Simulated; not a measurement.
Al₃Sb₂P as one 6-atom ordering (I-4m2) on the zincblende lattice: a relaxation of cell and atoms (PBE). It starts from a guessed cell.

```yaml
crystal:
  lattice:
    - [-2.0000355915, 2.0000355915, 8.4854323763]
    - [2.0000355915, -2.0000355915, 8.4854323763]
    - [2.0000355915, 2.0000355915, -8.4854323763]
  atoms:
    - { symbol: P, position: [0.0, 0.0, 0.0] }
    - { symbol: Al, position: [0.5833333333, 0.0833333333, 0.5] }
    - { symbol: Sb, position: [0.6666666667, 0.6666666667, 0.0] }
    - { symbol: Al, position: [0.25, 0.75, 0.5] }
    - { symbol: Sb, position: [0.3333333333, 0.3333333333, 0.0] }
    - { symbol: Al, position: [0.9166666667, 0.4166666667, 0.5] }
kpoints:
  mp_grid: { grid: [8, 8, 8] }
hamiltonian:
  xc: pbe
scf:
  occupations: { method: fermi_dirac, width: 0.02 }
relax:
  f_tol: 0.005
  cell: {}
```

Some lines of the output have been replaced by numbered gaps.
```
Pseudopotential: P, paw, valence charge 5, recommended cutoff 420 eV (normal)
Pseudopotential: Al, paw, valence charge 3, recommended cutoff 420 eV (normal)
Pseudopotential: Sb, paw, valence charge 15, recommended cutoff 420 eV (normal)
Functional definition: PBE
Crystal: 6 atoms, lattice volume = 135.772 Å³
Basis set: ecut = 420 eV, 2625 PW (Γ), FFT grids on a1+a3, a2+a3, a3
[1]
Symmetry: 8 space group operations
Space group: I-4m2 (ITA 119)
k-points: 59 of 512 (time reversal used)
relax step 1: F+E_penalty+E_count = -15337.16805277 eV  max|allowed force component| = 2.740e0 eV/Å  Δτ_max = 0.0000 Å  P = +15.630 GPa  Ω = 135.772 Å³
--- Relaxed structure (6 steps of the walk, 6 accepted, 2 SCFs on fresh bases) ---
[2]
```

Task: Give the withheld lines. They hold the relaxed structure, the band count.

Result:
```
[1]
Bands: 28, of which v1, the nominal top of the filled ones, is band 22 counted from 1 (21 counted from 0)
[2]
  F+E_penalty+E_count = -15338.74608686 eV   max|allowed force component| = 3.064e-3 eV/Å
  cell:  # Å, volume = 160.3994 Å³
    - [-2.114058, 2.114058, 8.972407]
    - [2.114058, -2.114058, 8.972407]
    - [2.114058, 2.114058, -8.972407]
  atoms:
    - { symbol: P, position: [0.000000, 0.000000, 0.000000] }
    - { symbol: Al, position: [0.570973, 0.070973, 0.500000] }
    - { symbol: Sb, position: [0.660539, 0.660539, 0.000000] }
    - { symbol: Al, position: [0.250000, 0.750000, 0.500000] }
    - { symbol: Sb, position: [0.339461, 0.339461, 0.000000] }
    - { symbol: Al, position: [0.929027, 0.429027, 0.500000] }
```
The trailing digits, and the zero of the energies, depend on the potentials and thresholds.

The walk took 6 steps, besides SCFs solved again on a fresh basis, and changed the volume by +18.1 %. The last SCF, on a fresh basis, lies 263 meV an atom below the first. At the end: space group I-4m2 (No. 119), tetragonal; a = 4.228 Å, c = 17.945 Å in the conventional setting, 26.73 Å³ an atom. Around P lie 4 Al at 2.47 Å; around Al lie 2 P at 2.47 Å and 2 Sb at 2.66 Å; around Sb lie 4 Al at 2.65–2.66 Å; around Al lie 4 Sb at 2.65 Å.

Run as `dft run input.yaml --threads 4 --pin off --max-ram 6451MiB --backend cpu --events-out ev --progress --plain --runs-dir out`. Wall time 37 s on 4 threads of Arm Neoverse V2, with other jobs on the host; peak host memory 0.56 GiB.

No spin polarisation. The prototype was imposed, so other structures may be more stable.

Spin-orbit coupling is left out, which matters wherever the heavy atoms make up the band edges.
